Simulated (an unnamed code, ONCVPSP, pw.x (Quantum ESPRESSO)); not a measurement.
## pw.x on bcc Zr: one setting changed

Potential: optimised norm-conserving Vanderbilt (ONCV), ONCVPSP 4.0.1.1 (patched build), PBEsol; core [Ar] 3d10, reference 4s2 4p6 4d2 5s1.75 5p0.25; waves: 4s+5s: rc 1.80 bohr, ncon 3, nbas 6, qcut 5.4 1/bohr, 2 projectors; 4p+5p: rc 2.20 bohr, ncon 3, nbas 8, qcut 5.8 1/bohr, 2 projectors; 4d: rc 2.60 bohr, ncon 4, nbas 8, qcut 6.8 1/bohr, 2 projectors, debl 0.25 Ha; local part: polynomial inside 1.45 bohr (lpopt 5, dvloc0 6 Ha); core correction: none.

The reference run (k-mesh 13³, cutoffs 40/160 Ry, Fermi–Dirac 0.01 Ry, mixing_beta 0.4, conv_thr 1e-9, no spin) gives -0.71 GPa at 22.176 Å³/atom, where all-electron LAPW gives -0.86 GPa. This run, with its own iteration cap, changes tot_charge to 3, a wrong or extreme entry chosen on purpose.

```
&control
  calculation='scf', prefix='x', pseudo_dir='./', outdir='./tmp', tstress=.true., disk_io='none'
/
&system
  ibrav=0, nat=1, ntyp=1, ecutwfc=40, ecutrho=160, nbnd=14,
  occupations='smearing', smearing='fd', degauss=0.01, tot_charge=3
/
&electrons
  conv_thr=1e-09, mixing_beta=0.4, electron_maxstep=70
/
ATOMIC_SPECIES
Zr 1.0 Zr.UPF
CELL_PARAMETERS angstrom
  -1.76986880 1.76986880 1.76986880
  1.76986880 -1.76986880 1.76986880
  1.76986880 1.76986880 -1.76986880
ATOMIC_POSITIONS crystal
Zr 0.0000 0.0000 0.0000
K_POINTS automatic
13 13 13 0 0 0
```

```bash
pw.x < Zr.scf.in > Zr.scf.out
```

Problem. How does the run end?

Solution. It converges in 8 iterations; the free energy moves by -42.45 eV/atom and the pressure by -341.61 GPa. The cell is charged against a uniform background, so energy and pressure depend on the zero of the potential and are not those of the crystal.

```
Message from routine setup:
     using ibrav=0 with symmetry is DISCOURAGED, use correct ibrav instead
     lattice parameter (alat)  =       5.7930  a.u.
     unit-cell volume          =     149.6511 (a.u.)^3
     number of electrons       =         9.00
     number of Kohn-Sham states=           14
     kinetic-energy cutoff     =      40.0000  Ry
     charge density cutoff     =     160.0000  Ry
     scf convergence threshold =      1.0E-09
     Exchange-correlation= PBESOL
     number of k points=    84  Fermi-Dirac smearing, width (Ry)=  0.0100
     iteration #  1     ecut=    40.00 Ry     beta= 0.40
     total energy              =     -98.07380806 Ry
     estimated scf accuracy    <       1.42908585 Ry
     iteration #  2     ecut=    40.00 Ry     beta= 0.40
     total energy              =     -98.03521672 Ry
     estimated scf accuracy    <       0.20774949 Ry
     iteration #  3     ecut=    40.00 Ry     beta= 0.40
     total energy              =     -98.06957269 Ry
     estimated scf accuracy    <       0.00130943 Ry
     iteration #  4     ecut=    40.00 Ry     beta= 0.40
     total energy              =     -98.06960706 Ry
     estimated scf accuracy    <       0.00067921 Ry
     iteration #  5     ecut=    40.00 Ry     beta= 0.40
     total energy              =     -98.06962459 Ry
     estimated scf accuracy    <       0.00000172 Ry
     iteration #  6     ecut=    40.00 Ry     beta= 0.40
     total energy              =     -98.06962473 Ry
     estimated scf accuracy    <       0.00000076 Ry
     iteration #  7     ecut=    40.00 Ry     beta= 0.40
     total energy              =     -98.06962482 Ry
     estimated scf accuracy    <          4.9E-09 Ry
     iteration #  8     ecut=    40.00 Ry     beta= 0.40
     the Fermi energy is    14.1595 ev
!    total energy              =     -98.06962482 Ry
     estimated scf accuracy    <          4.7E-10 Ry
     smearing contrib. (-TS)   =      -0.00651190 Ry
     The total energy is F=E-TS. E is the sum of the following terms:
     one-electron contribution =     -23.54556336 Ry
     hartree contribution      =      13.12772825 Ry
     xc contribution           =      -9.30186761 Ry
     ewald contribution        =     -78.34341019 Ry
     convergence has been achieved in   8 iterations
          total   stress  (Ry/bohr**3)                   (kbar)     P=    -3423.20
     Message from routine punch:
     Nothing written, as per user request (disk_io='none')
```

The run took about 4.9 s on one core of a shared host (AMD EPYC 9R45 96-Core Processor, 96 threads, 376 GiB, load 49).

The version of Quantum ESPRESSO was 7.5.
